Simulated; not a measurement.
The calculation used an electronic-structure code, DFT PBE, scalar-relativistic, plane waves, PAW. Settings: cutoff 420 eV, Γ-centred meshes spaced at most about 0.3 Å⁻¹ (2π included), Gaussian smearing. No spin polarisation.

These are static total energies at zero pressure.

Two relaxed structures of Ge2TeO4:

A.

```
Ge Te O
1.0
     7.53668    0.00000    0.00000
     0.00000    9.44363    0.00000
     0.00000    0.00000    3.24523
Ge Te O
4 2 8
Cartesian
  6.8581 3.1530 1.6226
  0.6786 6.2906 1.6226
  4.4469 7.8748 1.6226
  3.0898 1.5688 1.6226
  3.7683 4.7218 0.0000
  0.0000 0.0000 0.0000
  4.8017 6.6891 0.0000
  2.7350 2.7545 0.0000
  2.4703 5.4798 1.6226
  5.0664 3.9638 1.6226
  1.0334 7.4763 0.0000
  6.5033 1.9673 0.0000
  1.2980 0.7580 1.6226
  6.2386 8.6856 1.6226
```

B.

```
Ge Te O
1.0
     3.32956    0.00000    0.00000
     0.04072    4.69121    0.00000
     1.62290    1.72131    7.19171
Ge Te O
2 1 4
Direct
  0.32421 0.40730 0.34524
  0.63604 0.62907 0.66408
  0.06008 0.00403 0.98486
  0.43241 0.74351 0.12288
  0.57385 0.23193 0.80570
  0.09989 0.73335 0.81147
  0.87353 0.25081 0.26578
```

Task: Which is lower in energy, and by how much?

Result: B is lower, by 58 meV/atom. A has space group Pbam (No. 55), 16.5 Å³/atom and a gap of 1.49 eV on its mesh; B has space group P1 (No. 1), 16.0 Å³/atom and a gap of 1.13 eV. Counting O atoms around Ge and Te (those within 1.25 times the shortest such distance or 1.15 times the sum of covalent radii, 1.27 where that leaves under three; a plus sign parts nearer from farther groups; a slash parts the counts of unlike sites), A has Ge 3, Te 6 and B has Ge 2+1/3, Te 3+2. In A, Ge is surrounded by 3 O at 1.97–2.04 Å; Te is surrounded by 6 O at 2.21–2.22 Å; O on its first site has 2 Ge at 2.04 Å and 1 Te at 2.22 Å; 1 more site not described. In B, Ge on its first site is surrounded by 3 O at 1.94–2.00 Å; around Te lie 3 O at 2.01–2.07 Å, 2 O at 2.34–2.42 Å and 1 O at 2.61 Å; O on its first site has 1 Ge at 2.00 Å, 1 Te at 2.02 Å and 1 Te at 2.34 Å; 4 more sites not described. Origin: A, invented; B, invented, then shaken at random and relaxed again. The lowest form computed isn't among them: it has space group P1 (No. 1), 25.2 Å³/atom and lies 204 meV/atom below the best shown.

Weakly bound directions are ill-defined at this level, which has no dispersion term (P1), and this can change margins and order among such cells. These runs have no spin–orbit coupling, which can matter for Te. Kohn–Sham gaps at this level usually fall short of measured ones. The missing spin–orbit coupling can work the other way here. Cells relaxed within their symmetry can be saddle points. Some structure types and database cells were kept out of the candidates from the start, so a known form may be missing.
